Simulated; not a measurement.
Sn started on a Ga site in zincblende GaP, 64 atoms, charge −1

All numbers come from an electronic-structure code (PAW, plane waves, no spin–orbit coupling) at the single k point (¼, ¼, ¼) without its symmetry partners. The atoms were relaxed with PBEsol in a fixed cell; other functionals are single points on those atoms unless said otherwise. The valence top and gap of the host come from its small cell on a dense mesh, with the band extrema sought between the mesh points, lined up by the mean potential, PBEsol gap 1.45 eV, HSE06 gap 2.24 eV. The charge correction uses an assumed dielectric constant of 11.1.

Cell: a = 10.877 Å, b = 10.877 Å, c = 10.877 Å, α = 90.00°, β = 90.00°, γ = 90.00°.

Nearest atoms after relaxation, from the placed atom (for vacancies from the middle of the vacant sites): P at 2.56 Å, P at 2.56 Å, P at 2.56 Å, P at 2.71 Å, Ga at 3.41 Å, Ga at 3.41 Å, Ga at 3.41 Å.

Chemical potentials μ are those of reference phases of the elements at zero temperature by the same functional (the usual solids, diamond for C, grey Sn, and the molecules H2, N2, O2, F2, Cl2, Br2 and S8).

```tsv
functional	E(defect) − E(host) − Σ nμ + q·E_VBM (eV)	monopole (eV)	alignment (eV)	formation energy at E_F = VBM (eV)	moment (μB)	wall time, shared host
PBEsol	3.38	0.17	-0.11	3.44	0 (no spin)	5.8 s on NVIDIA GB200 (relaxation)
```

Question: Estimate the formation energy and moment that HSE06 gives on these atoms.

Answer: 4.62 eV at E_F = VBM (4.55 eV before the monopole term 0.17 eV and the alignment -0.10 eV), moment 0 (no spin).

Question: How does the monopole term follow by hand for this cubic cell?

Answer: q²·α·e²/(4πε₀)/(2εL) with the Madelung constant α = 2.837 and e²/4πε₀ = 14.40 eV·Å: 1 × 2.837 × 14.40 / (2 × 11.1 × 10.877) = 0.17 eV.

HSE06 one-electron levels near the gap (the ten most localised at most), from the host's valence top, not corrected for the charge's images:

| level (eV) | spin | filling | atoms sharing it | element of the atom with most weight |
| --- | --- | --- | --- | --- |
| -0.27 | both | 2.00 | 51.0 | spread |
| -0.27 | both | 2.00 | 51.0 | spread |
| 1.59 | both | 2.00 | 12.3 | Sn |

All elements are taken at their own reference at once; growth conditions shift these energies, within the limits that competing phases set.

One k point and a cell of this size can leave errors of several tenths of an eV in such numbers.
